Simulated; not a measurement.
## Relaxing HfCl

These are results of DFT PBE, scalar-relativistic, plane waves, PAW, not measurements.

The start puts HfCl on the CuPt (L1_1) structure type (R-3m, No. 166), with Hf in place of Cu, Cl in place of Pt, at a guessed volume.

The final relaxation ran on this input, with the default PAW datasets:

```yaml
crystal:
  lattice:
    - [1.5662818438, 0.9042932441, 4.4742055527]
    - [-1.5662818438, 0.9042932441, 4.4742055527]
    - [0.0, -1.8085864883, 4.4742055527]
  atoms:
    - { symbol: Hf, position: [0.0, 0.0, 0.0] }
    - { symbol: Cl, position: [0.5, 0.5, 0.5] }
basis:
  ecutwfc: 420
kpoints:
  mp_grid: { grid: [24, 24, 24] }
hamiltonian:
  xc: pbe
scf:
  occupations: { method: gaussian, width: 0.1 }
output:
  forces: true
  stress: true
  eigenvalues: true
relax:
  adjacent_minimum: "off"
  f_tol: 0.01
  max_steps: 80
  cell: { stress_tol: 0.05 }
```

Launched as:

```bash
dft run input.yaml --threads 1 --pin off --max-ram 2560MiB --backend cpu --events-out ev --progress --plain --runs-dir out
```

The run took 5.8 min on 1 thread of Intel(R) Xeon(R) Platinum 8259CL CPU @ 2.50GHz (Skylake/Cascade Lake), on a shared host, peak memory 1.2 GiB.

End of the output:

```
SCF converged after 6 iterations
Free energy (F): -16801.687196 eV
Harris-Foulkes:  -16801.687196 eV  (|F-HF|=1.09e-11)
Internal energy: -16801.675082 eV  (E = F + TS)
E sigma→0 (E₀):  -16801.681139 eV
Entropy (-TS):   -0.012114 eV (-6.057 meV/atom)
Fermi energy:    16.529011 eV
--- Per-component energies (eV) ---
  E_band       = -25.302188
  E_kinetic    = 585.959062
  E_local      = -6137.766921  (includes V_loc(G=0)·N_el)
  E_nonlocal   = -1216.416130
  E_hartree    = 2851.294067
  E_xc         = -407.193570
  E_vxc        = -388.466850  (∫ρ·V_xc dr)
  E_paw        = -7585.513949  (= ΣΔE_a)
  E_vpaw       = 1428.800584  (= ΣTr[D̂ρ^β])
  E_aug_tail   = 0.000088  (compensation charges beyond the density's cutoff)
  E_ewald      = -4892.037728
  E_smearing   = -0.012114  (= −TS)
  E_closure    = 0.000000  (closes the sum)
  Σ components = -16801.687196   (vs F -16801.687196, Δ=0.00e0)
--- Forces (eV/Å), atoms counted from 1 ---
  atom   1  Hf     0.00000000     0.00000000     0.00000000
  atom   2  Cl     0.00000000     0.00000000     0.00000000
  max |Σ_I F_I| component: 4.21e-30 eV/Å
--- Stress (GPa, compression-positive) ---
       -0.017862       0.000000       0.000000
        0.000000      -0.017862       0.000000
        0.000000       0.000000      -0.028920
  P = ⅓ Tr σ = -0.0215 GPa (-0.215 kbar)
--- Relaxed structure (4 steps of the walk, 3 accepted, 1 SCFs on fresh bases) ---
  F+E_penalty+E_count = -16801.68719577 eV   max|allowed force component| = 2.104e-30 eV/Å   (the final SCF, on the basis selected at the relaxed cell)
  cell:  # Å, volume = 38.2819 Å³
    - [1.577703, 0.910887, 4.439690]
    - [-1.577703, 0.910887, 4.439690]
    - [0.000000, -1.821774, 4.439690]
  atoms:
    - { symbol: Hf, position: [0.000000, 0.000000, 0.000000] }
    - { symbol: Cl, position: [0.500000, 0.500000, 0.500000] }
```

Absolute energies hang on the potentials; compare differences alone.

The result has space group R-3m (No. 166). Hf is coordinated by 6 Cl at 2.87 Å and 6 Hf at 3.16 Å; around Cl lie 6 Hf at 2.87 Å and 6 Cl at 3.16 Å.

Against the elements it lies at -0.44 eV/atom. Energies over the elements count from the elements' standard structures at the same level (Cl₂ as a molecule), with no empirical corrections.

The k mesh leaves about 4 meV/atom of noise in metals. Spin–orbit coupling is left out.

A structure relaxed within its symmetry needn't be a true minimum.